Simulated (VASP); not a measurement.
Write the native input for VASP 6.6.1 that does the following.

- Task: relaxation of cell and atoms
- Functional: revPBE
- Dispersion: D4
- Potentials or basis: VASP PAW PBE potentials, release 64 (Ca_sv, F)
- Cutoff: 600 eV
- k mesh: 9 × 9 × 6
- Occupations: fermi-dirac, width 0.05 eV
- Spin: no spin polarisation
- Further INCAR settings: ALGO = Normal; EDIFF = 1e-06; IBRION = 2; EDIFFG = -0.02; NSW = 40; ISIF = 3

The structure of CaF2 lies in POSCAR:

```
CaF2
1.0
    3.5855300000      0.0000000000      0.0000000000
   -1.7927700000      3.1051600000      0.0000000000
    0.0000000000      0.0000000000      4.3060900000
Ca F
1 2
Direct
    0.0000000000      0.0000000000      0.0000000000
    0.3333300000      0.6666700000      0.7766100000
    0.6666700000      0.3333300000      0.2233900000
```

The cell was built by a generator and needn't be a form met in nature.

The input as run:

INCAR

```
ALGO = Normal ; EDIFF = 1E-6
EDIFFG = -0.02 ; ENCUT = 600
GGA = RE ; IBRION = 2
ISIF = 3 ; ISMEAR = -1
IVDW = 13 ; LASPH = True
LCHARG = False ; LREAL = False
LWAVE = False ; NELM = 60
NSW = 40 ; PREC = Accurate
SIGMA = 0.05
```

KPOINTS

```
k-points
0
Gamma
  9 9 6
```

Potentials or basis: VASP PAW PBE potentials, release 64 (Ca_sv, F).

The run is started by

```bash
$ cat potpaw_PBE.64/Ca_sv/POTCAR potpaw_PBE.64/F/POTCAR > POTCAR
$ mpirun -np 1 vasp_std > vasp.out
```

Results of the run:

| Item | Value |
| --- | --- |
| Relaxed volume | 16.78 Å³/atom |
| Relaxed cell | a = 3.622 Å, b = 3.622 Å, c = 4.430 Å, α = 90.00°, β = 90.00°, γ = 120.00° |
| Space group after relaxing (to 0.05 Å) | P-3m1 (No. 164) |
| Energy gained by relaxing | 3.7 meV/atom |
| Ionic steps | 11 |
| Pressure after relaxing | 0.1 GPa |
| Band gap on the k mesh | 6.74 eV, direct |
| Dispersion energy per atom | -0.154 eV |

Caveat: the PAW data sets were made with another functional, which shifts forces and pressure a little; an odd mesh through Γ misses points on the zone boundary, where band edges often lie.

It took 6.5 min on 1 thread of Intel(R) Xeon(R) 6975P-C (Granite Rapids), on a shared host, peak memory 0.28 GiB.
